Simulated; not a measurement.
The following input was run with an electronic-structure code.

```yaml
crystal:
  lattice:
    - [-4.860145, 4.870327, -1.580741]
    - [-4.860086, -1.580685, 4.87033]
    - [1.638591, 4.96181, 4.96188]
  atoms:
    - { symbol: Al, position: [0.7962192573, 0.3075460663, 0.2632906669] }
    - { symbol: Al, position: [0.3083701526, 0.7953618176, 0.263296589] }
    - { symbol: Al, position: [0.5079259253, 0.9798205349, 0.485845196] }
    - { symbol: Al, position: [0.9806939552, 0.5070940762, 0.4858327508] }
    - { symbol: Al, position: [0.1127627255, 0.1119242753, 0.6068445521] }
    - { symbol: Al, position: [0.9199765636, 0.9191458973, 0.3901059915] }
    - { symbol: Al, position: [0.5919689932, 0.5911333281, 0.6219376295] }
    - { symbol: Al, position: [0.7017161523, 0.1838870116, 0.7007467065] }
    - { symbol: Al, position: [0.1847251824, 0.700901899, 0.7007528037] }
    - { symbol: Al, position: [0.7919881506, 0.7911462344, 0.8359250593] }
    - { symbol: Nb, position: [0.0049499331, 0.0040992185, 0.9989212166] }
    - { symbol: Nb, position: [0.5066233192, 0.5057841126, 0.016808419] }
    - { symbol: Nb, position: [0.596325443, 0.086963708, 0.1023167828] }
    - { symbol: Nb, position: [0.0877886492, 0.5954786935, 0.1023099923] }
    - { symbol: Nb, position: [0.199448901, 0.1986005686, 0.207023302] }
    - { symbol: Nb, position: [0.7021066689, 0.7012767769, 0.2339447024] }
    - { symbol: Nb, position: [0.3945166993, 0.3936584549, 0.4093547191] }
    - { symbol: Nb, position: [0.3079090746, 0.3070689026, 0.8161583194] }
    - { symbol: Nb, position: [0.9078698156, 0.3993068371, 0.8724706336] }
    - { symbol: Nb, position: [0.4001546625, 0.9070257825, 0.8724833789] }
basis:
  ecutwfc: 420
kpoints:
  mp_grid: { grid: [5, 5, 5] }
hamiltonian:
  xc: pbe
scf:
  occupations: { method: gaussian, width: 0.1 }
  n_extra_bands: 10
output:
  forces: true
  stress: true
  eigenvalues: true
  populations: true
  dos:
    method: { smearing: { sigma: 0.1, scheme: gaussian } }
    projected: true
    de: 0.02
  write_density: true
  write_potential: true
  elf: true
  volumetric_format: npy
```

Command:
```bash
dft run input.yaml --threads 4 --pin off --max-ram 9216MiB --backend cpu --events-out ev --progress --plain --runs-dir out
```

Level of theory: DFT PBE, scalar-relativistic, plane waves, PAW.

Abridged output:

```
scf.n_extra_bands = 10 over 80 filled bands (N_el = 160.0): the run solves 90 bands
Pseudopotentials: kind: paw
Pseudopotential: Al, paw, valence charge 3, recommended cutoff 420 eV (normal)
Pseudopotential: Nb, paw, valence charge 13, recommended cutoff 420 eV (normal)
Functional definition: PBE
Crystal: 20 atoms, lattice volume = 345.909 Å³
Basis set: ecut = 420 eV, 6763 PW (Γ), exchange–correlation on 96×96×100 points (8 copies of the dense FFT grid, shifted against one another)
Bands: 90, of which v1, the nominal top of the filled ones, is band 80 counted from 1 (79 counted from 0)
Symmetry: 1 space group operations
Space group: P1 (ITA 1), of the structure as read, at distance tolerance 7.0e-5 Å
k-points: 63 of 125 (time reversal used)
Initial density: superposition of atomic densities (neutral atoms: chi_scale 0, normalization atom), corrected by the library's trained network
Initial wavefunctions: pseudopotential atomic-orbital guess
Functional: x = pbe(κ = 0.804, μ = 0.21951497), c = pbe(β = 0.06672455)
SCF iter   1: F=—  HF=-50901.240228 eV  |F-HF|=—  |Δ(HF+E_count)|=         —  Δρ=5.21e-3  dr2=1.94e-1  ethr=1.77e-3  ⟨swp⟩=5.1  Hψ=21729  notcnv=0
SCF iter   2: F=—  HF=-50901.227736 eV  |F-HF|=—  |Δ(HF+E_count)|=   1.25e-2  Δρ=2.83e-3  dr2=3.53e-2  ethr=1.21e-4  ⟨swp⟩=1.8  Hψ=6866  notcnv=0  defer=1
SCF iter   3: F=—  HF=-50901.223284 eV  |F-HF|=—  |Δ(HF+E_count)|=   4.45e-3  Δρ=1.41e-3  dr2=1.30e-2  ethr=2.21e-5  ⟨swp⟩=2.1  Hψ=6757  notcnv=0  defer=1
SCF iter   4: F=—  HF=-50901.221297 eV  |F-HF|=—  |Δ(HF+E_count)|=   1.99e-3  Δρ=3.14e-4  dr2=9.77e-4  ethr=8.10e-6  ⟨swp⟩=2.0  Hψ=7890  notcnv=0  defer=1
SCF iter   5: F=—  HF=-50901.221223 eV  |F-HF|=—  |Δ(HF+E_count)|=   7.40e-5  Δρ=1.56e-4  dr2=2.00e-4  ethr=6.10e-7  ⟨swp⟩=2.0  Hψ=7390  notcnv=0  defer=1
SCF iter   6: F=—  HF=-50901.221205 eV  |F-HF|=—  |Δ(HF+E_count)|=   1.82e-5  Δρ=5.45e-5  dr2=1.98e-5  ethr=1.25e-7  ⟨swp⟩=2.0  Hψ=6841  notcnv=0  defer=1
SCF iter   7: F=—  HF=-50901.221269 eV  |F-HF|=—  |Δ(HF+E_count)|=   6.35e-5  Δρ=2.44e-5  dr2=5.74e-6  ethr=1.24e-8  ⟨swp⟩=2.0  Hψ=8035  notcnv=0  defer=1
SCF iter   8: F=—  HF=-50901.221268 eV  |F-HF|=—  |Δ(HF+E_count)|=   5.60e-7  Δρ=6.26e-6  dr2=2.07e-7  ethr=3.58e-9  ⟨swp⟩=2.0  Hψ=7235  notcnv=0  defer=1
SCF iter   9: F=-50901.221268 eV  HF=-50901.221268 eV  |F-HF|=4.07e-8  |Δ(HF+E_count)|=   1.88e-8  Δρ=2.47e-6  dr2=5.31e-8  ethr=6.25e-11  ⟨swp⟩=14.5  Hψ=34097  notcnv=0
SCF 1 converged in 9 iterations: F = -50901.221268 eV  dr2 = 5.31e-8
SCF converged after 9 iterations
Free energy (F): -50901.221268 eV
Harris-Foulkes:  -50901.221268 eV  (|F-HF|=4.07e-8)
Internal energy: -50901.154484 eV  (E = F + TS)
E sigma→0 (E₀):  -50901.187876 eV
Entropy (-TS):   -0.066784 eV (-3.339 meV/atom)
Fermi energy:    13.005842 eV
--- Per-component energies (eV) ---
  E_band       = -1069.137902
  E_kinetic    = 4178.865965
  E_local      = -12363.486931  (includes V_loc(G=0)·N_el)
  E_nonlocal   = 1303.164695
  E_hartree    = 4673.792153
  E_xc         = -2154.363861
  E_vxc        = -2421.342760  (∫ρ·V_xc dr)
  E_paw        = -35409.220981  (= ΣΔE_a)
  E_vpaw       = -1113.926125  (= ΣTr[D̂ρ^β])
  E_aug_tail   = 0.000047  (compensation charges beyond the density's cutoff)
  E_ewald      = -11129.905571
  E_smearing   = -0.066784  (= −TS)
--- Forces (eV/Å), atoms counted from 1 ---
  atom   1  Al     0.00147576     0.00269342     0.00504036
  atom   2  Al     0.00137641     0.00507784     0.00260145
  atom   3  Al    -0.00100342     0.00416408    -0.00223761
  atom   4  Al    -0.00038893    -0.00241565     0.00476231
  atom   5  Al    -0.01798129    -0.00018427     0.00009236
  atom   6  Al    -0.01337242    -0.01964332    -0.01963844
  atom   7  Al     0.00293065    -0.01143793    -0.01201828
  atom   8  Al    -0.01022418    -0.00633035     0.01313507
  atom   9  Al    -0.00970206     0.01346368    -0.00697979
  atom  10  Al     0.05086051     0.00853056     0.00861203
  atom  11  Nb    -0.00825245     0.00582266     0.00627036
  atom  12  Nb    -0.04397897    -0.01033092    -0.01061321
  atom  13  Nb    -0.01873772     0.02796538    -0.00391969
  atom  14  Nb    -0.01908341    -0.00356516     0.02782492
  atom  15  Nb     0.01562352    -0.03749076    -0.03739969
  atom  16  Nb     0.00464789    -0.03737277    -0.03746480
  atom  17  Nb     0.02474613     0.00592468     0.00599116
  atom  18  Nb     0.00448364    -0.01021928    -0.00976331
  atom  19  Nb     0.01837822     0.05674258     0.00905834
  atom  20  Nb     0.01817327     0.00860308     0.05664484
--- Stress (GPa, compression-positive) ---
       -0.140702       0.145439       0.144147
        0.145439      -0.025725       0.047295
        0.144147       0.047295      -0.024765
  P = ⅓ Tr σ = -0.0637 GPa (-0.637 kbar)
--- Band table (eV; the first three rows and the last of 63) ---
  k-point 0: bands = ["-41.6560", "-41.5409", "-41.4644", "-41.4337", "-41.4260", "-41.3898", "-41.3561", "-41.3013", "-41.2868", "-41.2667", "-18.1379", "-18.1009", "-18.0126", "-17.9901", "-17.9359", "-17.8741", "-17.8441", "-17.8091", "-17.8057", "-17.7285", "-17.7236", "-17.6692", "-17.6541", "-17.6370", "-17.5779", "-17.5569", "-17.5096", "-17.4507", "-17.3884", "-17.3367", "-17.2948", "-17.2937", "-17.2797", "-17.2054", "-17.1553", "-17.1221", "-17.0914", "-17.0730", "-17.0121", "-16.9953", "3.7978", "6.4477", "6.5760", "6.7619", "6.8849", "7.2569", "7.7193", "7.8843", "8.2614", "8.6185", "9.0254", "9.4955", "9.5562", "9.6643", "9.6685", "9.9265", "10.1474", "10.3570", "10.4881", "10.8 ...
  k-point 1: bands = ["-41.6536", "-41.5455", "-41.4634", "-41.4330", "-41.4260", "-41.3899", "-41.3553", "-41.3013", "-41.2868", "-41.2667", "-18.1250", "-18.0990", "-18.0131", "-17.9976", "-17.9590", "-17.8823", "-17.8526", "-17.8020", "-17.7857", "-17.7237", "-17.7201", "-17.6719", "-17.6519", "-17.6370", "-17.5955", "-17.5418", "-17.5094", "-17.4460", "-17.3889", "-17.3370", "-17.2948", "-17.2940", "-17.2716", "-17.2068", "-17.1554", "-17.1319", "-17.0900", "-17.0730", "-17.0137", "-16.9953", "3.9035", "6.1900", "6.4145", "6.8302", "6.8483", "7.2344", "7.8457", "7.9796", "8.2448", "8.6742", "9.0660", "9.4277", "9.5967", "9.6746", "9.8320", "10.0403", "10.0533", "10.3906", "10.5719", "10. ...
  k-point 2: bands = ["-41.6495", "-41.5530", "-41.4621", "-41.4319", "-41.4260", "-41.3901", "-41.3540", "-41.3013", "-41.2869", "-41.2667", "-18.0959", "-18.0881", "-18.0245", "-18.0139", "-18.0002", "-17.8935", "-17.8450", "-17.7928", "-17.7713", "-17.7239", "-17.7035", "-17.6792", "-17.6464", "-17.6369", "-17.6119", "-17.5347", "-17.5090", "-17.4358", "-17.3915", "-17.3374", "-17.2968", "-17.2948", "-17.2443", "-17.2144", "-17.1555", "-17.1526", "-17.0882", "-17.0730", "-17.0158", "-16.9954", "4.1326", "5.6183", "6.4082", "6.8690", "6.8916", "7.1833", "7.9054", "8.1875", "8.2467", "8.7050", "8.9976", "9.1756", "9.6762", "9.8857", "10.0771", "10.1205", "10.1622", "10.3763", "10.6369", "10 ...
  k-point 62: bands = ["-41.6524", "-41.5234", "-41.4782", "-41.4468", "-41.4325", "-41.3942", "-41.3505", "-41.3020", "-41.2807", "-41.2610", "-18.1095", "-18.0577", "-18.0164", "-17.9761", "-17.9307", "-17.9256", "-17.8768", "-17.8407", "-17.7976", "-17.7852", "-17.7238", "-17.6923", "-17.6551", "-17.6246", "-17.5619", "-17.5290", "-17.4963", "-17.4216", "-17.3759", "-17.3287", "-17.3100", "-17.2863", "-17.2388", "-17.2050", "-17.1663", "-17.1379", "-17.0850", "-17.0606", "-17.0349", "-17.0169", "4.5137", "5.0848", "6.1454", "6.6584", "7.2423", "7.4882", "7.8003", "7.8940", "8.6247", "8.8445", "9.1700", "9.3684", "9.5632", "9.6973", "9.8801", "10.0828", "10.1938", "10.3543", "10.4568", "10 ...
--- Löwdin populations: 20 sites ---
  site symbol q [e]
     0     Al      3.0460
     1     Al      3.0460
     2     Al      3.0117
     3     Al      3.0117
     4     Al      3.0251
     5     Al      2.9832
     6     Al      3.0572
     7     Al      3.0103
     8     Al      3.0103
     9     Al      3.0246
    10     Nb     12.8756
    11     Nb     12.8306
    12     Nb     12.8649
    13     Nb     12.8649
    14     Nb     12.9028
    15     Nb     12.9574
    16     Nb     12.9020
    17     Nb     12.8559
    18     Nb     12.9803
    19     Nb     12.9803
  spilling = 0.004745 (of n_electrons = 160.000000)
```

The run converged.

The run took 26 s on 4 threads of AMD EPYC 9R45 96-Core Processor (Zen 5), on a shared host, peak memory 1.8 GiB.